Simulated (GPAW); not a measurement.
**PtS in GPAW: convergence with plane-wave cutoff (eV)**

Crystal: PtS.

```xyz
2
Lattice="3.5288 0.0000 0.0000 -1.7644 3.0560 0.0000 0.0000 0.0000 3.4439" Properties=species:S:1:pos:R:3 pbc="T T T"
Pt    0.0000    0.0000    0.0000
S     1.7644    1.0187    1.7219
```

The cell comes from a database or a generator and needn't be the stable form of this composition.

```yaml
Program: GPAW 26.7.0
Task: convergence study
Functional: r2SCAN
Potentials_or_basis: GPAW PAW data sets (gpaw-data 1.2.1)
Cutoff: 200 eV
Basis: pw
k_mesh: 7 × 7 × 6
Occupations: fermi-dirac, width 0.05 eV
Spin: no spin polarisation
```

These are the settings of the first run; the series varies plane-wave cutoff (eV), with any setting tied to it.

Hardware: 1 thread of Arm Neoverse N1, with other jobs on the host.

```
plane-wave cutoff (eV)  energy less the tightest run, at zero smearing (meV/atom)  pressure (GPa)  SCF cycles  CPU time (s)  peak memory (GiB)
                   200                                                     635.33          -16.91          13            26               0.26
                   250                                                     439.16          -20.25          13            36               0.26
                   300                                                     217.73          -19.38          13            38               0.26
                   350                                                      85.26          -16.45          13            41               0.27
                   400                                                      31.78          -14.44          13            65               0.27
                   500                                                       8.20          -13.24          13            75               0.28
                   600                                                       4.39          -13.16          13            72               0.29
                   800                                                       1.04          -13.09          13           170               0.31
                  1000                                                       0.00          -13.06          13           250               0.34
```

Against the tightest run, the pressure stays within 0.1 GPa from 600 on. Not settled before the last step: the energy (to 1 meV/atom). The tightest run that finished is the yardstick and may itself not be fully converged.

Caveat, for the tightest run too: the PAW data sets were made with another functional, which shifts forces and pressure a little. Spin-orbit coupling is left out, which matters for the levels of Pt.
